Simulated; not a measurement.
## Structures of BeAu₃: which is lowest?

Plane-wave DFT with scalar-relativistic PAW potentials, cutoff 420 eV, Γ-centred meshes chosen by cell and gap, Gaussian smearing with energies taken to zero width. Every cell was relaxed (cell and atoms) in a run of its own, within the symmetry of its start. Functional: PBE.

Relaxed structures (starts from databases or built by putting these elements on another compound's sites):
A. Fm-3m, 4 atoms in the computed cell, a = 6.364 Å; sites (symmetry × multiplicity) Be m-3m × 4, Au -43m × 8 + m-3m × 4; start: built
B. Pm-3n, 8 atoms in the computed cell, a = 5.112 Å; sites (symmetry × multiplicity) Be m-3. × 2, Au -4m.2 × 6; start: built
C. P6_3/mmc, 8 atoms in the computed cell, a = 5.721 Å, c = 4.507 Å; sites (symmetry × multiplicity) Be -6m2 × 2, Au mm2 × 6; start: built

Q: Rank them by energy. Could pressure change the order?

A:
```csv
structure,group,E − E(lowest) (meV/atom),V (Å³/atom),gap on mesh (eV)
C,P6_3/mmc,0.0,15.97,0.00
A,Fm-3m,49,16.11,0.00
B,Pm-3n,164,16.70,0.00
```

C is lowest, 49 meV/atom under A. The lowest is also the densest of these, so pressure wouldn't bring one of the others in at first order. Other structures may lie lower than all of these, and vibrations aren't counted.

Spin-orbit coupling is left out, which matters for the bands of heavy elements.

Cost: 3 timed runs behind this (PBE cell relaxation; inputs of 4 to 8 atoms) took 15 s to 1.8 min of wall time each, on one thread of Arm Neoverse V1 or Intel Xeon 6975P-C (Granite Rapids). Launch command: `dft run input.yaml --threads 1 --pin off --max-ram 2560MiB --backend cpu --events-out ev --progress --plain --runs-dir out`. The hosts were shared with other jobs. The program was a development build.
